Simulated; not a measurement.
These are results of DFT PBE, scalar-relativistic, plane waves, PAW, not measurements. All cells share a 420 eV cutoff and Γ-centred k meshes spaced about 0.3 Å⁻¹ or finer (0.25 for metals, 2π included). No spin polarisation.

All energies are static (0 K, no zero-point motion).

Compare these two cells of MgBF2, each relaxed at this level.

1.

```cif
data_structure
_symmetry_space_group_name_H-M 'Pmn2_1'
_symmetry_Int_Tables_number 31
_cell_length_a 3.0907
_cell_length_b 7.0750
_cell_length_c 3.9518
_cell_angle_alpha 90.000
_cell_angle_beta 90.000
_cell_angle_gamma 90.000
_cell_volume 86.41
loop_
_atom_site_label
_atom_site_type_symbol
_atom_site_symmetry_multiplicity
_atom_site_Wyckoff_symbol
_atom_site_fract_x
_atom_site_fract_y
_atom_site_fract_z
_atom_site_occupancy
Mg1 Mg 2 a 0.00000 0.68745 0.13184 1
B1 B 2 a 0.00000 0.01317 0.29645 1
F1 F 2 a 0.00000 0.45200 0.81471 1
F2 F 2 a 0.00000 0.22269 0.30650 1
```

2.

```cif
data_structure
_symmetry_space_group_name_H-M 'Pmma'
_symmetry_Int_Tables_number 51
_cell_length_a 2.8263
_cell_length_b 6.8093
_cell_length_c 5.7718
_cell_angle_alpha 90.000
_cell_angle_beta 90.000
_cell_angle_gamma 90.000
_cell_volume 111.08
loop_
_atom_site_label
_atom_site_type_symbol
_atom_site_symmetry_multiplicity
_atom_site_Wyckoff_symbol
_atom_site_fract_x
_atom_site_fract_y
_atom_site_fract_z
_atom_site_occupancy
Mg1 Mg 2 e 0.25000 0.00000 0.24857 1
B1 B 2 f 0.25000 0.50000 0.60661 1
F1 F 4 k 0.75000 0.33010 0.25232 1
```

Question: Which form is favoured at zero pressure, and by what margin per atom?

Answer: They are level within the accuracy (6 meV/atom apart, with cell 2 the lower in these runs). Cell 1 has space group Pmn2_1 (No. 31), 10.8 Å³/atom and no gap on its mesh; cell 2 has space group Pmma (No. 51), 13.9 Å³/atom and no gap. Counting F atoms around B and Mg (those within 1.25 times the shortest such distance or 1.15 times the sum of covalent radii; the shortest distance is added where it is long for a bond), cell 1 has Mg 5, B 1 and cell 2 has Mg 4 from 2.7 Å, B 2. Cell 2 holds B–B chains (shortest 1.87 Å); in cell 1 the shortest B–B distance is 2.52 Å. In cell 1, Mg has 5 F at 1.97–2.11 Å and 1 B at 2.39 Å; B has 1 F at 1.48 Å and 1 Mg at 2.39 Å; around F on its first site lie 3 Mg at 1.97–2.08 Å; 1 more site not described. In cell 2, around Mg lie 4 F at 2.66 Å, 2 Mg at 2.83 Å and 4 Mg at 3.20–3.23 Å; B is surrounded by 2 F at 1.41 Å and 2 B at 1.87 Å; around F lie 1 B at 1.41 Å, 1 F at 2.31 Å and 2 Mg at 2.66 Å. Both come from trial cells of a structure search, whose lowest cell (P-1, 11.0 Å³/atom) lies 0.48 eV/atom below the lower of the two.

For metals, differences of a few meV/atom aren't resolved. Trial moments fell under 0.15 μB along the way in Pmn2_1 and Pmma; another start might hold them. With atoms moved at random, cell 1 (by 0.49 eV/atom) and cell 2 (by 160 meV/atom) fell into a lower structure. Some types were kept out of the candidates beforehand, so the set may lack a known form.

Wall-clock times with 8 atoms in the input, where recorded: PBE single point (4 runs), 41 to 46 s each; PBE cell relaxation (3 runs), 2.5 to 8.3 min each. They ran on one thread of Arm Neoverse V1. Launch command: `dft run input.yaml --threads 1 --pin off --max-ram 2560MiB --backend cpu --events-out ev --progress --plain --runs-dir out`. This isn't a like-for-like benchmark. The hosts were shared, and the program was a development build.
